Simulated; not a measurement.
Working through a ranking of structure types by relaxed energy of LaBi3 on several prototypes

Program: the program's Python interface.

Typed at the interpreter:
```pycon
>>> import warnings
>>> import dft
>>> import numpy as np
>>> import spglib
>>> from tabulate import tabulate
>>> def reo3(a_site, b_site, a):
...     return (
...         dft.Lattice.cubic(a)
...         .space_group(221)
...         .atom(a_site, (0, 0, 0))
...         .atom(b_site, (0.5, 0, 0))
...     )
...
>>> def fe3al(a_site, b_site, a):
...     return (
...         dft.Lattice.fcc(a)
...         .space_group(225)
...         .atom(a_site, (0, 0, 0))
...         .atom(b_site, (0.5, 0.5, 0.5))
...         .atom(b_site, (0.25, 0.25, 0.25))
...         .primitive()
...     )
...
>>> def cu3au(A, B, a):
...     return (
...         dft.Lattice.cubic(a)
...         .space_group(221)
...         .atom(A, (0, 0, 0))
...         .atom(B, (0, 0.5, 0.5))
...     )
...
>>> def compute(name, crystal, relax=True):
...     calc = crystal.calculation()
...     calc = calc.functional("lda")
...     calc = calc.accuracy("low")
...     calc = calc.scf(tolerance=1e-07, extra_bands=2)
...     calc = calc.basis(520).kpoints(spacing=0.3)
...     calc = calc.occupations("cold", width=0.1).stress()
...     calc = calc.band_table()
...     if relax:
...         calc = calc.relax(force_tolerance=0.01, max_steps=40, cell=True)
...     return calc.run()
...
>>> def bulk_modulus(name, outcome, step=0.02):
...     # B = -V dP/dV from the pressures of two uniformly scaled cells, atoms held at their fractions
...     pressure = []
...     for factor in (1 - step, 1.0, 1 + step):
...         cell = dft.Crystal(lattice=dft.Lattice.of(outcome.lattice.cell_ang * factor ** (1 / 3)))
...         for site in outcome.report["lattice"]["sites"]:
...             cell = cell.atom(site["symbol"], site["position_frac"])
...         pressure.append(np.trace(compute(name, cell, relax=False).report["stress_gpa"]) / 3)
...     slope, bend = (pressure[0] - pressure[2]) / (2 * step), abs(pressure[0] + pressure[2] - 2 * pressure[1])
...     # a jump of mesh or basis between the cells shows as a kink: no modulus then
...     return float(slope) if bend < 12 * step**2 * abs(slope) + 0.15 and abs(pressure[1]) < 1.5 else float("nan")
...
>>> def volume_per_atom(outcome):
...     return abs(np.linalg.det(outcome.lattice.cell_ang)) / len(outcome.lattice.sites)
...
>>> def space_group(outcome):
...     sites = outcome.report["lattice"]["sites"]
...     kinds = sorted({site["symbol"] for site in sites})
...     cell = (outcome.lattice.cell_ang, [site["position_frac"] for site in sites], [kinds.index(site["symbol"]) for site in sites])
...     return spglib.get_spacegroup(cell, symprec=0.01)
...
>>> warnings.simplefilter("ignore")
>>> phases = {}
>>> phases["ReO3"] = reo3("La", "Bi", 5.47)
>>> phases["Fe3Al"] = fe3al("La", "Bi", 7.96)
>>> phases["Cu3Au"] = cu3au("La", "Bi", 5.01)
>>> done = {}
>>> for name, crystal in phases.items():
...     try:
...         done[name] = compute(name, crystal)
...     except dft.NonConvergedError as error:
...         print(name, "did not converge:", str(error)[:120])
...
>>> energy = {name: o.report["energy_sigma0_ev"] / len(o.lattice.sites) for name, o in done.items()}
>>> lowest = min(energy.values())
>>> rows = [(name, len(o.lattice.sites), 1000 * (energy[name] - lowest), volume_per_atom(o), space_group(o), bulk_modulus(name, o)) for name, o in done.items()]
>>> rows.sort(key=lambda row: row[2])
>>> print(tabulate(rows, headers=["phase", "atoms", "dE (meV/atom)", "V (A^3/atom)", "space group", "B (GPa)"], floatfmt=".4f", tablefmt="github"))
| phase   |   atoms |   dE (meV/atom) |   V (A^3/atom) | space group   |   B (GPa) |
|---------|---------|-----------------|----------------|---------------|-----------|
| Cu3Au   |       4 |          0.0000 |        29.3469 | Pm-3m (221)   |   63.6523 |
| Fe3Al   |       4 |        276.1193 |        30.4154 | Fm-3m (225)   |   58.3484 |
| ReO3    |       4 |       1264.8476 |        55.7833 | Pm-3m (221)   |   23.5778 |
```

Notes:
- These settings explore the input space; cutoff and mesh may be short of convergence.
- For the metals among these phases the mesh is modest: differences between phases can be off by up to 40 meV an atom.
- The program warned that this SCF threshold is loose for forces or stresses.
- Pressure is positive in compression.
- Spin-orbit coupling, which matters for elements this heavy, is left out.
- The cells are built on prototypes, so most aren't the phase found in nature. Rows bear the name of their start, and a relaxation keeps or raises the symmetry. Differences under about 40 meV an atom lie within the error of mesh and functional.
- The script silences warnings, which a real study should read.
- Wall time of the script: 110 s on 1 thread of Arm Neoverse V1 (shared host), peak memory 0.58 GiB.
